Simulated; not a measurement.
# EuI2 (fluorite): other levels of theory at one geometry

The task here is to estimate one member of a computed series from the others.

Program: an electronic-structure code. Level of theory: DFT at several levels, plane waves, PAW. These are calculated values, not measurements.

2 further runs of the same task are left out: 1 that didn't finish, 1 set aside as unsound or not needed.

### Starting point

It takes space group Fm-3m (No. 225, cubic). The conventional cell has a = 8.013 Å, b = 8.013 Å, c = 8.013 Å, α = 90.00°, β = 90.00°, γ = 90.00°. Eu (site symmetry m-3m) has 8 I at 3.47 Å as nearest neighbours. I (site symmetry -43m) has 4 Eu at 3.47 Å as nearest neighbours.

As a file:

```cif
data_structure
_symmetry_space_group_name_H-M 'Fm-3m'
_symmetry_Int_Tables_number 225
_cell_length_a 8.0132
_cell_length_b 8.0132
_cell_length_c 8.0132
_cell_angle_alpha 90.000
_cell_angle_beta 90.000
_cell_angle_gamma 90.000
_cell_volume 514.54
loop_
_atom_site_label
_atom_site_type_symbol
_atom_site_symmetry_multiplicity
_atom_site_Wyckoff_symbol
_atom_site_fract_x
_atom_site_fract_y
_atom_site_fract_z
_atom_site_occupancy
Eu1 Eu 4 a 0.00000 0.00000 0.00000 1
I1 I 8 c 0.25000 0.75000 0.75000 1
```

This cell comes from an earlier session at PBE+U (U_eff = 6 eV on Eu 4f): 42.879 Å³/atom at 0.00 GPa, on a 6×6×6 mesh, mesh gap 2.57 eV, moments in the atoms' spheres Eu 6.97 μB.

Levels to run: PBE+U with U = 3 eV on Eu 4f; PBE+U with U = 1 eV on Eu 4f; PBE+U+SOC with U = 6 eV on Eu 4f, moments along [001]; HSE06; PBE+U+SOC with U = 6 eV on Eu 4f, moments along [111]. Hardware: 2 threads of Arm Neoverse V1, shared host.

Set-up of the first run:

The input, input.yaml:

```yaml
crystal:
  lattice:
    - [0.0, 4.0066159348, 4.0066159348]
    - [4.0066159348, 0.0, 4.0066159348]
    - [4.0066159348, 4.0066159348, 0.0]
  atoms:
    - { symbol: Eu, position: [0.0, 0.0, 0.0], spin: 7.66 }
    - { symbol: I, position: [0.25, 0.25, 0.25] }
    - { symbol: I, position: [0.75, 0.75, 0.75] }
basis:
  ecutwfc: 420
  ecutrho_ratio: 4
kpoints:
  mp_grid: { grid: [6, 6, 6] }
hamiltonian:
  xc: pbe
  hubbard: { sites: [{ species: Eu, l: f, u_eff: 3.0 }] }
scf:
  occupations: { method: gaussian, width: 0.05 }
  lower_state_search: "off"
output:
  forces: true
  stress: true
  eigenvalues: true
  populations: true
  hubbard: { sites: [{ species: Eu, l: f }] }
  dos: { projected: true, de: 0.02 }
magnetization:
  spin_polarized: true
checkpoint:
  read: start.run
  write: ck
  compress: false
  write_wavefunctions: false
  write_every: 100000
```

start.run holds the state of a PBE+U run on this cell.

The run is started by

```console
> dft run input.yaml --threads 2 --pin off --max-ram 2662MiB --backend cpu --events-out ev --progress --plain --runs-dir out
```

Among the steps run: PBE+U with U = 3 eV on Eu 4f; PBE+U with U = 1 eV on Eu 4f; Seeding on a coarse mesh: PBE+U+SOC with U = 6 eV on Eu 4f, moments along [001]; PBE+U+SOC with U = 6 eV on Eu 4f, moments along [001]; HSE06; Seeding on a coarse mesh: PBE+U+SOC with U = 6 eV on Eu 4f, moments along [111]; PBE+U+SOC with U = 6 eV on Eu 4f, moments along [111].

One table of the session follows, with a row left open; its other results are not shown here.

```
                                                level  gap on the mesh (eV)  pressure (GPa)  largest spin moment (μB)
                         PBE+U with U = 6 eV on Eu 4f                  2.57             0.0                      6.97
                         PBE+U with U = 1 eV on Eu 4f                  1.35            -0.2                      6.96
                         PBE+U with U = 3 eV on Eu 4f                     ?               ?                         ?
PBE+U+SOC with U = 6 eV on Eu 4f, moments along [001]                  2.51             0.0                      6.92
PBE+U+SOC with U = 6 eV on Eu 4f, moments along [111]                  2.52             0.0                      6.92
                                                HSE06                  3.18            -0.2                      6.98
```

**Question.** Estimate the row for PBE+U with U = 3 eV on Eu 4f.

As computed: gap on the mesh (eV): 2.12; pressure (GPa): -0.1; largest spin moment (μB): 6.96. In the column «gap on the mesh (eV)» it lies between PBE+U with U = 1 eV on Eu 4f (1.35) and PBE+U+SOC with U = 6 eV on Eu 4f, moments along [001] (2.51).

To keep in mind: Runs that start from the base's state can stay on it, so another U may have a lower state that wasn't reached. Warnings in the runs' records: stability check not made, stress scf threshold loose, stress exchange threshold loose.

Run times: 8 timed runs behind this (inputs of 3 atoms) took 5.7 to 94 s of wall time each (median 41 s), on 2 threads of Arm Neoverse V1. For example: PBE+U single point (2 runs), 5.7 to 6.1 s each; PBE+U single point with spin-orbit coupling (2 runs), 40 to 43 s each; HSE06 single point, 94 s. The times give a sense of scale, and aren't a controlled comparison. The machines were shared, and the program was a development build.
